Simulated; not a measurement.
# Li3N: a minimum-energy path by PAW and LAPW

How high is the barrier in Li3N when atoms 1 slide by one cell vector a? Run with PAW and LAPW; the cell is small, so the move is collective. Both runs start alike, so that frozen cores can be judged against all electrons.

Program: an electronic-structure code. Level of theory: DFT PBE, scalar-relativistic. These are calculated values, not measurements.

## (1) The structure to begin with

The cell holds 4 atoms (Li3N): a = 3.677 Å, b = 3.677 Å, c = 3.880 Å, α = 90.00°, β = 90.00°, γ = 120.00°.

As a file:

```xyz
4
Lattice="3.6768 0.0000 0.0000 -1.8384 3.1842 0.0000 0.0000 0.0000 3.8805" Properties=species:S:1:pos:R:3 pbc="T T T"
Li    0.0000    0.0000    1.9402
Li    0.0000    2.1228    0.0000
Li    1.8384    1.0614    0.0000
N     0.0000    0.0000    0.0000
```

The geometry is a database entry used as it stands. It may stem from high pressure or temperature, or be incomplete, so it serves as a test cell.

## (2) PAW with frozen cores

input.yaml

```yaml
crystal:
  lattice:
    - [3.67679, 0.0, 0.0]
    - [-1.838395, 3.1841935444, 0.0]
    - [0.0, 0.0, 3.88047]
  atoms:
    - { symbol: Li, position: [0.0, 0.0, 0.5] }
    - { symbol: Li, position: [0.3333333333, 0.6666666667, 0.0] }
    - { symbol: Li, position: [0.6666666667, 0.3333333333, 0.0] }
    - { symbol: "N", position: [0.0, 0.0, 0.0] }
kpoints:
  mp_grid: { grid: [7, 7, 6] }
scf:
  occupations: { method: fermi_dirac, width: 0.02 }
hamiltonian:
  xc: pbe
  pseudopotentials: { kind: paw }
output:
  forces: true
neb:
  images: 5
  f_tol: 0.05
  max_iterations: 40
  relax_end_points: true
  final_atoms:
    - { symbol: Li, position: [1.0, 0.0, 0.5] }
    - { symbol: Li, position: [0.3333333333, 0.6666666667, 0.0] }
    - { symbol: Li, position: [0.6666666667, 0.3333333333, 0.0] }
    - { symbol: "N", position: [0.0, 0.0, 0.0] }
```

Started as:

```sh
$ dft run input.yaml --threads 4 --pin off --max-ram 8192MiB --backend cpu --events-out ev --progress --plain --runs-dir out
```

The log of the run, shortened:

```text
Warning: neb: disabling space-group detection — the band's intermediate images generally break the endpoint symmetry, so no spatial operation reduces the k-mesh or symmetrises the density, except that a semilocal band can use its path's symmetry ahead of convergence; time reversal is [...]
Warning: between the path's two end points as given, atom 0 moves 3.677 Å, but a periodic copy of its final position lies 0.000 Å from its initial position (atoms with a nearer copy: 1). The path is placed between the positions as given. If the final geometry was wrapped back into the [...]
Pseudopotentials: kind: paw
Pseudopotential: Li, paw, valence charge 3, recommended cutoff 420 eV (normal)
Pseudopotential: N, paw, valence charge 5, recommended cutoff 420 eV (normal)
Functional definition: PBE
[...]
parallel-image band execution: 4 concurrent image workers
NEB image 0
Crystal: 4 atoms, lattice volume = 45.431 Å³
Basis set: ecut = 420 eV, 889 PW (Γ), exchange–correlation on 50×50×54 points (8 copies of the dense FFT grid, shifted against one another)
Bands: 11, of which v1, the nominal top of the filled ones, is band 7 counted from 1 (6 counted from 0)
Symmetry: 1 space group operations
k-points: 148 of 294 (time reversal used)
[...]
SCF iter   1: F=—  HF=-999.581245 eV  |F-HF|=—  |Δ(HF+E_count)|=         —  Δρ=6.13e-4  dr2=1.06e-4  ethr=1.77e-3  ⟨swp⟩=4.7  Hψ=8598  notcnv=0
[...]
NSCF: frozen V_eff on 148 k-points
NEB image 6
[...]
NSCF: frozen V_eff on 148 k-points
NEB end point (image 0): max|allowed force component| = 1.302e-6 eV/Å (the criterion of neb.relax_end_points is 1.000e-2)
NEB end point (image 6): max|allowed force component| = 1.287e-6 eV/Å (the criterion of neb.relax_end_points is 1.000e-2)
NEB image 0, for its relaxation
[...]
NEB image 0, for its relaxation
[...]
NEB image 0, for its relaxation
[...]
NEB image 0, for its relaxation
[...]
NEB image 0, for its relaxation
[...]
NEB image 0, for its relaxation
[...]
NEB image 0, for its relaxation
[...]
NEB image 0, for its relaxation
[...]
NEB image 0, for its relaxation
SCF iter   1: F=—  HF=-999.580605 eV  |F-HF|=—  |Δ(HF+E_count)|=         —  Δρ=9.81e-4  dr2=4.66e-4  ethr=2.31e-5  ⟨swp⟩=5.9  Hψ=8736  notcnv=0
```

## (3) The log goes on: atoms 1 slide by one cell vector a

Output, continued, shortened:

```text
[...]
SCF iter   2: F=—  HF=-999.580462 eV  |F-HF|=—  |Δ(HF+E_count)|=   1.43e-4  Δρ=3.89e-4  dr2=5.39e-5  ethr=3.33e-6  ⟨swp⟩=1.1  Hψ=2854  notcnv=0
[...]
NEB image 0, for its relaxation
[...]
NEB image 0, for its relaxation
[...]
NEB image 0, for its relaxation
[...]
NEB image 0, for its relaxation
[...]
NEB image 0, for its relaxation
[...]
NEB image 0
[...]
NSCF: frozen V_eff on 148 k-points
NEB end point (image 0): relaxed in 84 SCF iterations, 0.000000 eV lower, largest move of an atom 0.000 Å; tested for a saddle point, 0 escaped on the way
NEB image 6, for its relaxation
[...]
NEB image 6, for its relaxation
[...]
NEB image 6, for its relaxation
[...]
NEB image 6, for its relaxation
[...]
NEB image 6, for its relaxation
[...]
NEB image 6, for its relaxation
[...]
NEB image 6, for its relaxation
[...]
NEB image 6, for its relaxation
[...]
SCF iter   2: F=—  HF=-999.580451 eV  |F-HF|=—  |Δ(HF+E_count)|=   3.32e-5  Δρ=2.77e-4  dr2=1.98e-5  ethr=1.16e-6  ⟨swp⟩=1.0  Hψ=2815  notcnv=0
```

## (4) The log goes on: atoms 1 slide by one cell vector a

The log, continued, shortened:

```text
SCF iter   3: F=—  HF=-999.580281 eV  |F-HF|=—  |Δ(HF+E_count)|=   1.70e-4  Δρ=5.01e-5  dr2=3.80e-7  ethr=1.42e-7  ⟨swp⟩=2.5  Hψ=2331  notcnv=0
[...]
NEB image 6, for its relaxation
[...]
NEB image 6, for its relaxation
[...]
NEB image 6, for its relaxation
[...]
NEB image 6, for its relaxation
[...]
NEB image 6, for its relaxation
[...]
NEB image 6, for its relaxation
[...]
NEB image 6
[...]
NSCF: frozen V_eff on 148 k-points
NEB end point (image 6): relaxed in 84 SCF iterations, 0.000000 eV lower, largest move of an atom 0.000 Å; tested for a saddle point, 0 escaped on the way
NEB image 1
Symmetry: 4 space group operations
k-points: 64 of 294 (time reversal used)
[...]
NEB image 2
[...]
NEB image 3
[...]
NEB image 4
[...]
NEB image 5
[...]
NEB iter   5: max|band force component| = 9.785e-3 eV/Å  barrier→ = 1.6584 eV  barrier← = 1.6584 eV  CI = image 3  Δτ_max = 0.0000 Å  (30 SCF iters)
[...]
NEB iter   6: max|band force component| = 9.785e-3 eV/Å  barrier→ = 1.6584 eV  barrier← = 1.6584 eV  CI = image 3  Δτ_max = 0.0000 Å  (116 SCF iters)
SCF converged after 6 iterations
Free energy (F): -997.922280 eV
[...]
E sigma→0 (E₀):  -997.922277 eV
Entropy (-TS):   -0.000007 eV (-0.002 meV/atom)
Fermi energy:    3.118691 eV
[...]
--- Forces (eV/Å), atoms counted from 1 ---
  atom   1  Li    -0.00000001    -0.00000000    -0.00000000
  atom   2  Li     0.00000002    -0.00092377     0.00000000
  atom   3  Li     0.00000001     0.00092377     0.00000000
  atom   4  N     -0.00000002    -0.00000000     0.00000000
[...]
--- Band table (eV; the first three rows and the last of 148) ---
  k-point 0: bands = ["-44.1047", "-42.5106", "-42.1632", "-8.9773", "1.6403", "2.1508", "2.2991", "3.4517", "8.9066", "9.1680", "9.5407"]
```

## (5) The log goes on: atoms 1 slide by one cell vector a

The log, continued, shortened:

```text
  k-point 1: bands = ["-44.1036", "-42.5117", "-42.1632", "-8.9411", "0.8433", "2.1803", "2.3488", "4.3972", "8.4497", "9.0637", "10.1832"]
[...]
this run last wrote the band of iteration 6 to <dir>
--- NEB band (7 images, 6 band iterations, 290 SCF iterations, 168 more in tests of the images' electronic states and relaxations of end points) ---
  forward barrier  = 1.658371 eV
  backward barrier = 1.658371 eV
  lagrangian_above_aufbau_ev (what the smearing adds, to first order; not taken off the barriers): saddle image -0.000001 eV, end points -0.000000 and -0.000000 eV
  climbing image's point = a first-order saddle point (lowest curvatures found: -3.62 and 0.75 eV/Å²)
  energies are F+E_penalty+E_count in eV, relative to image 0
  image     s (Å)  Δ vs image 0  max|band force component| (eV/Å)
      0    0.0000      0.000000                                 —
      1    0.5351      0.380929                          2.483e-3
      2    1.0701      1.204191                          9.785e-3
  *   3    1.6051      1.658371                          9.238e-4
      4    2.1401      1.204191                          9.785e-3
      5    2.6751      0.380929                          2.483e-3
      6    3.2102     -0.000000                                 —
  saddle-point geometry (image 3):
  cell:  # Å, volume = 45.4310 Å³
    - [3.67679, 0.0, 0.0]
    - [-1.838395, 3.1841935444, 0.0]
    - [0.0, 0.0, 3.88047]
  atoms:
    - { symbol: Li, position: [0.5000000002893542, 1.5652821112860416e-15, 0.5] }
    - { symbol: Li, position: [0.315072901842453, 0.6301458077758113, 1.8656082106355676e-19] }
    - { symbol: Li, position: [0.6849270941453542, 0.3698541922241973, -2.056453694140866e-19] }
    - { symbol: N, position: [3.722838507748335e-9, -1.0247997391668098e-14, -3.655466975429903e-21] }
```

Run time: 1.9 min. Hardware: 4 threads of Arm Neoverse V1, shared host; peak memory 0.94 GiB.

## (6) What the band shows

The 5 inner images lie between the fixed ends 0 and 6. Energy is taken from image 0, and the path length is the program's own coordinate along the band.

| image | path (Å) | energy (eV) | Li1 x y z (Å) | band force (eV/Å) |
| --- | --- | --- | --- | --- |
| 0 | 0.000 | 0.0000 | 0.00 0.00 1.94 | - |
| 1 | 0.535 | 0.3809 | 0.61 0.00 1.94 | 0.002 |
| 2 | 1.070 | 1.2042 | 1.22 0.00 1.94 | 0.010 |
| 3* | 1.605 | 1.6584 | 1.84 0.00 1.94 | 0.001 |
| 4 | 2.140 | 1.2042 | 2.45 0.00 1.94 | 0.010 |
| 5 | 2.675 | 0.3809 | 3.06 0.00 1.94 | 0.002 |
| 6 | 3.210 | 0.0000 | 3.68 0.00 1.94 | - |

The star marks the climbing image.

image, energy (eV) and a bar:
```
        0      0.000 
        1      0.381 #######
        2      1.204 ######################
        3      1.658 ##############################
        4      1.204 ######################
        5      0.381 #######
        6      0.000
```

How the highest energy settled:

| iteration | highest image above image 0 (eV) | largest band force (eV/Å) |
| --- | --- | --- |
| 1 | 1.7670 | 0.965 |
| 2 | 1.7084 | 0.641 |
| 3 | 1.6586 | 0.051 |
| 4 | 1.6584 | 0.010 |
| 5 | 1.6584 | 0.010 |
| 6 | 1.6584 | 0.010 |

The band as a trajectory file:

```xyz
4
Lattice="3.677 0.000 0.000 -1.838 3.184 0.000 0.000 0.000 3.880" Properties=species:S:1:pos:R:3 pbc="T T T" image=0 dE=0.0000
Li    0.000    0.000    1.940
Li    0.000    2.123    0.000
Li    1.838    1.061    0.000
N     0.000    0.000    0.000
4
Lattice="3.677 0.000 0.000 -1.838 3.184 0.000 0.000 0.000 3.880" Properties=species:S:1:pos:R:3 pbc="T T T" image=1 dE=0.3809
Li    0.612    0.000    1.940
Li   -0.017    2.080    0.000
Li    1.821    1.104    0.000
N     0.035    0.000    0.000
4
Lattice="3.677 0.000 0.000 -1.838 3.184 0.000 0.000 0.000 3.880" Properties=species:S:1:pos:R:3 pbc="T T T" image=2 dE=1.2042
Li    1.224    0.000    1.940
Li   -0.018    2.029    0.000
Li    1.820    1.155    0.000
N     0.038    0.000    0.000
4
Lattice="3.677 0.000 0.000 -1.838 3.184 0.000 0.000 0.000 3.880" Properties=species:S:1:pos:R:3 pbc="T T T" image=3 dE=1.6584
Li    1.838    0.000    1.940
Li    0.000    2.007    0.000
Li    1.838    1.178    0.000
N     0.000    0.000    0.000
4
Lattice="3.677 0.000 0.000 -1.838 3.184 0.000 0.000 0.000 3.880" Properties=species:S:1:pos:R:3 pbc="T T T" image=4 dE=1.2042
Li    2.452    0.000    1.940
Li    0.018    2.029    0.000
Li    1.857    1.155    0.000
N    -0.038    0.000    0.000
4
Lattice="3.677 0.000 0.000 -1.838 3.184 0.000 0.000 0.000 3.880" Properties=species:S:1:pos:R:3 pbc="T T T" image=5 dE=0.3809
Li    3.065    0.000    1.940
Li    0.017    2.080    0.000
Li    1.855    1.104    0.000
N    -0.035    0.000    0.000
4
Lattice="3.677 0.000 0.000 -1.838 3.184 0.000 0.000 0.000 3.880" Properties=species:S:1:pos:R:3 pbc="T T T" image=6 dE=0.0000
Li    3.677    0.000    1.940
Li    0.000    2.123    0.000
Li    1.838    1.061    0.000
N     0.000    0.000    0.000
```

## (7) Full-potential LAPW

input.yaml: that of step 2 with these lines changed.

```diff
@@ -16,3 +16,3 @@
   xc: pbe
-  pseudopotentials: { kind: paw }
+  pseudopotentials: { kind: all_electron, lapw: { basis_error: 0.001 } }
 output:
```

Started as:

```sh
$ dft run input.yaml --threads 4 --pin off --max-ram 8192MiB --backend cpu --events-out ev --progress --plain --runs-dir out
```

The log of the run, shortened:

```text
Warning: neb: disabling space-group detection — the band's intermediate images generally break the endpoint symmetry, so no spatial operation reduces the k-mesh or symmetrises the density, except that a semilocal band can use its path's symmetry ahead of convergence; time reversal is [...]
Warning: between the path's two end points as given, atom 0 moves 3.677 Å, but a periodic copy of its final position lies 0.000 Å from its initial position (atoms with a nearer copy: 1). The path is placed between the positions as given. If the final geometry was wrapped back into the [...]
LAPW: plane waves up to 8.932 Å⁻¹, error target 1.0e-3 eV per atom; small_component_spin mean_spin; Li in spheres of 0.867 Å, 3 of its electrons in bands, Dirac shells []; N in spheres of 1.015 Å, 7 of its electrons in bands, Dirac shells []
[...]
Pseudopotentials: kind: all_electron
Pseudopotential: Li, LAPW, valence charge 3, Koelling and Harmon's equation, gaussian nucleus
Pseudopotential: N, LAPW, valence charge 7, Koelling and Harmon's equation, gaussian nucleus
[... 1 set-up line as earlier in the session ...]
[...]
parallel-image band execution: 4 concurrent image workers
NEB image 0
[...]
  lagrangian_above_aufbau_ev (what the smearing adds, to first order; not taken off the barriers): saddle image -0.000001 eV, end points -0.000000 and -0.000000 eV
  climbing image's point = a first-order saddle point (lowest curvatures found: -3.62 and 0.75 eV/Å²)
  energies are F+E_penalty+E_count in eV, relative to image 0
  image     s (Å)  Δ vs image 0  max|band force component| (eV/Å)
      0    0.0000      0.000000                                 —
      1    0.5351      0.380072                          2.897e-3
      2    1.0701      1.202303                          9.990e-3
  *   3    1.6051      1.656153                          9.611e-4
      4    2.1401      1.202303                          9.990e-3
      5    2.6751      0.380072                          2.897e-3
      6    3.2102     -0.000000                                 —
  saddle-point geometry (image 3):
  cell:  # Å, volume = 45.4310 Å³
    - [3.67679, 0.0, 0.0]
    - [-1.838395, 3.1841935444, 0.0]
    - [0.0, 0.0, 3.88047]
  atoms:
    - { symbol: Li, position: [0.5000000000000151, 1.4396967877498306e-15, 0.5] }
    - { symbol: Li, position: [0.3150576159221462, 0.6301152319230386, 1.9286924833399841e-19] }
    - { symbol: Li, position: [0.6849423840778118, 0.36988476807697007, -1.9885682037464548e-19] }
    - { symbol: N, position: [2.6723181285727938e-14, -1.0233730078090636e-14, -4.5827876443308506e-24] }
```

Run time: 7.6 min. Hardware: 4 threads of Arm Neoverse V1, shared host; peak memory 1.9 GiB.

## (8) Images and barrier

Images 0 and 6 are the ends. Energies count from image 0; the path length is the program's own measure over all atoms.

| image | path (Å) | energy (eV) | Li1 x y z (Å) | band force (eV/Å) |
| --- | --- | --- | --- | --- |
| 0 | 0.000 | 0.0000 | 0.00 0.00 1.94 | - |
| 1 | 0.535 | 0.3801 | 0.61 0.00 1.94 | 0.003 |
| 2 | 1.070 | 1.2023 | 1.22 0.00 1.94 | 0.010 |
| 3* | 1.605 | 1.6562 | 1.84 0.00 1.94 | 0.001 |
| 4 | 2.140 | 1.2023 | 2.45 0.00 1.94 | 0.010 |
| 5 | 2.675 | 0.3801 | 3.06 0.00 1.94 | 0.003 |
| 6 | 3.210 | 0.0000 | 3.68 0.00 1.94 | - |

The star marks the climbing image.

image, energy (eV) and a bar:
```
        0      0.000 
        1      0.380 #######
        2      1.202 ######################
        3      1.656 ##############################
        4      1.202 ######################
        5      0.380 #######
        6      0.000
```

## (9) Outcome

| quantity | value |
| --- | --- |
| PAW: barrier forwards | 1.658 eV |
| PAW: barrier backwards | 1.658 eV |
| PAW: second end relative to first | 0.000 eV |
| PAW: highest image | 3 of 0 to 6, climbing |
| PAW: band iterations | 6 |
| LAPW: barrier forwards | 1.656 eV |
| LAPW: barrier backwards | 1.656 eV |
| LAPW: second end relative to first | 0.000 eV |
| LAPW: highest image | 3 of 0 to 6, climbing |
| LAPW: band iterations | 5 |

PAW: Along this path the system climbs 1.66 eV from the first end (64 kT at 300 K). The two ends lie within 1 meV of each other. The program found one negative curvature at the climbing image, so it is a first-order saddle. LAPW: One curvature at the top is negative and the next is not: a first-order saddle point. The highest points differ by 2 meV between the methods. Since every periodic image moves, this is not the barrier of a lone defect. LAPW took about 4 times as long as PAW (7.6 min against 1.9 min, on a shared host and with the outputs that each input asks for).
